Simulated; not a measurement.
The calculation used an electronic-structure code, DFT PBE, scalar-relativistic, plane waves, PAW. Settings: cutoff 420 eV, Γ-centred meshes spaced at most about 0.3 Å⁻¹, and about 0.25 Å⁻¹ or finer for metals (2π included), Gaussian smearing. No spin polarisation.

Temperature and zero-point effects are left out.

Problem. Which of these relaxed structures of Sc₂GaP₃ is the lowest in energy?
A.

```cif
data_structure
_symmetry_space_group_name_H-M 'P-6m2'
_symmetry_Int_Tables_number 187
_cell_length_a 4.1406
_cell_length_b 4.1406
_cell_length_c 7.0906
_cell_angle_alpha 90.000
_cell_angle_beta 90.000
_cell_angle_gamma 120.000
_cell_volume 105.28
loop_
_atom_site_label
_atom_site_type_symbol
_atom_site_symmetry_multiplicity
_atom_site_Wyckoff_symbol
_atom_site_fract_x
_atom_site_fract_y
_atom_site_fract_z
_atom_site_occupancy
Sc1 Sc 2 h 0.33333 0.66667 0.27606 1
Ga1 Ga 1 e 0.66667 0.33333 0.00000 1
P1 P 1 f 0.66667 0.33333 0.50000 1
P2 P 1 a 0.00000 0.00000 0.00000 1
P3 P 1 b 0.00000 0.00000 0.50000 1
```

B.

```cif
data_structure
_symmetry_space_group_name_H-M 'P4/mmm'
_symmetry_Int_Tables_number 123
_cell_length_a 4.5426
_cell_length_b 4.5426
_cell_length_c 6.1565
_cell_angle_alpha 90.000
_cell_angle_beta 90.000
_cell_angle_gamma 90.000
_cell_volume 127.04
loop_
_atom_site_label
_atom_site_type_symbol
_atom_site_symmetry_multiplicity
_atom_site_Wyckoff_symbol
_atom_site_fract_x
_atom_site_fract_y
_atom_site_fract_z
_atom_site_occupancy
Sc1 Sc 2 h 0.50000 0.50000 0.26024 1
Ga1 Ga 1 a 0.00000 0.00000 0.00000 1
P1 P 2 e 0.50000 0.00000 0.50000 1
P2 P 1 b 0.00000 0.00000 0.50000 1
```

C.

```cif
data_structure
_symmetry_space_group_name_H-M 'P4/mmm'
_symmetry_Int_Tables_number 123
_cell_length_a 3.5154
_cell_length_b 3.5154
_cell_length_c 8.6537
_cell_angle_alpha 90.000
_cell_angle_beta 90.000
_cell_angle_gamma 90.000
_cell_volume 106.95
loop_
_atom_site_label
_atom_site_type_symbol
_atom_site_symmetry_multiplicity
_atom_site_Wyckoff_symbol
_atom_site_fract_x
_atom_site_fract_y
_atom_site_fract_z
_atom_site_occupancy
Sc1 Sc 2 g 0.00000 0.00000 0.32311 1
Ga1 Ga 1 a 0.00000 0.00000 0.00000 1
P1 P 2 h 0.50000 0.50000 0.20799 1
P2 P 1 d 0.50000 0.50000 0.50000 1
```

D.

```cif
data_structure
_symmetry_space_group_name_H-M 'P6/mmm'
_symmetry_Int_Tables_number 191
_cell_length_a 5.7824
_cell_length_b 5.7824
_cell_length_c 3.9885
_cell_angle_alpha 90.000
_cell_angle_beta 90.000
_cell_angle_gamma 120.000
_cell_volume 115.49
loop_
_atom_site_label
_atom_site_type_symbol
_atom_site_symmetry_multiplicity
_atom_site_Wyckoff_symbol
_atom_site_fract_x
_atom_site_fract_y
_atom_site_fract_z
_atom_site_occupancy
Sc1 Sc 2 c 0.33333 0.66667 0.00000 1
Ga1 Ga 1 a 0.00000 0.00000 0.00000 1
P1 P 3 g 0.50000 0.00000 0.50000 1
```

E.

```cif
data_structure
_symmetry_space_group_name_H-M 'P-4m2'
_symmetry_Int_Tables_number 115
_cell_length_a 3.7088
_cell_length_b 3.7088
_cell_length_c 7.6475
_cell_angle_alpha 90.000
_cell_angle_beta 90.000
_cell_angle_gamma 90.000
_cell_volume 105.19
loop_
_atom_site_label
_atom_site_type_symbol
_atom_site_symmetry_multiplicity
_atom_site_Wyckoff_symbol
_atom_site_fract_x
_atom_site_fract_y
_atom_site_fract_z
_atom_site_occupancy
Sc1 Sc 2 g 0.50000 0.00000 0.68438 1
Ga1 Ga 1 b 0.50000 0.50000 0.00000 1
P1 P 2 g 0.50000 0.00000 0.33434 1
P2 P 1 a 0.00000 0.00000 0.00000 1
```

Solution. E. The next of these, C, lies 96 meV/atom higher. Forms: E P-4m2; C P4/mmm; D P6/mmm; A P-6m2; B P4/mmm. Counting P atoms around Ga and Sc (those within 1.25 times the shortest such distance or 1.15 times the sum of covalent radii; a plus sign parts nearer from farther groups; the shortest distance is added where it exceeds 1.18 times the sum of covalent radii): E has Sc 5+2, Ga 4+4; C has Sc 4+4, Ga 8 from 3.1 Å; D has Sc 6, Ga 12 from 3.5 Å; A has Sc 9, Ga 3; B has Sc 4, Ga 2+8 from 3.1 Å. A holds P–P nets (shortest 2.39 Å); B holds P–P nets (shortest 2.27 Å) (bonds between like non-metal atoms; other contacts aren't counted). All come from invented guesses.

Cells relaxed within their symmetry can be saddle points. Some structure types and database cells were kept out of the candidates from the start, so a known form may be missing.
